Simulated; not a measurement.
An ordered 4-atom cell of CdHgTe2 on the zincblende lattice (R3m), relaxed with r2SCAN. The symmetry is R3m (No. 160, trigonal); a = 4.647 Å, c = 22.709 Å in the conventional setting, 35.39 Å³ an atom. Around Cd lie 4 Te at 2.84 Å; around Hg lie 4 Te at 2.85 Å; around Te lie 3 Cd at 2.84 Å and 1 Hg at 2.85 Å; around Te lie 1 Cd at 2.84 Å and 3 Hg at 2.85 Å.

The questions ask for values computed with an electronic-structure code on this geometry. All values are calculated for a non-magnetic cell, which may be hypothetical.

Question: What gap does PBE give, and where are the band edges?

Answer: PBE gives a gap of zero: filled and empty bands touch at Γ.

Question: What does PBE+SOC give for the gap (6×6×6 mesh)?

Answer: With PBE+SOC the gap is 0.01 eV and direct, at Γ. (This is within a few times the smearing of 0.02 eV, so the filling near the edges can be smeared.)

Question: What does r2SCAN give for the gap (6×6×6 mesh)?

Answer: The r2SCAN gap is direct at Γ: 0.15 eV.

Question: What does HSE06 give for the gap (4×4×4 mesh)?

Answer: HSE06 gives a direct gap of 0.55 eV at Γ.

Question: Roughly how does the cost of the HSE06 run (4×4×4) compare with r2SCAN's (6×6×6)?

Answer: About 12 times as much (11 core-minutes against 50 core-seconds, on 2 threads of Arm Neoverse V1, with other jobs on the host).

Question: What do these levels agree on?

Answer: The levels disagree on the kind of gap: direct with PBE+SOC, r2SCAN, HSE06; zero gap with PBE.

Only the levels marked +SOC include spin-orbit coupling.

Gaps or overlaps of about a tenth of an eV are at the limit of these meshes: between the points read a gap can be smaller or closed.

Small gaps with spin-orbit coupling can be splittings of inverted bands, not the fundamental gap; semilocal functionals often invert bands that the real crystal keeps in order.

Gaps under 0.1 eV (PBE+SOC) can't be told from a closed one: the bands may be in normal order or already inverted, which a gap's size doesn't show.
